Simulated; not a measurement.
Equation of state of zirconium, simple cubic

Level of theory: DFT, LDA (PW92), plane waves (420 eV) with PAW, scalar-relativistic. The PAW files were generated under PBE, with cores re-solved for the functional.

The cell is scaled uniformly from the relaxed one, with fractional coordinates and shape fixed. Energies are extrapolated to zero smearing, pressures are those at the given smearing. Magnetic state: spin not included.

| V (Å³/atom) | E − E₀ (meV/atom) | P (GPa) |
| --- | --- | --- |
| 19.981 | 107.7 | 13.49 |
| 20.889 | 47.7 | 8.41 |
| 21.797 | 13.4 | 4.21 |
| 22.705 | 0.4 | 0.69 |
| 23.614 | 5.4 | -2.27 |
| 24.522 | 25.9 | -4.78 |
| 25.430 | 59.5 | -6.89 |

Task: Fit a third-order Birch-Murnaghan equation.

Result: V₀ = 22.88 Å³/atom, B₀ = 78 GPa, B₀′ = 3.2.

Timing: 7 timed runs behind this took 0.69 to 0.95 s of wall time each (median 0.71 s), on 2 threads of Arm Neoverse V1. The hosts were shared, and the program was a development build.
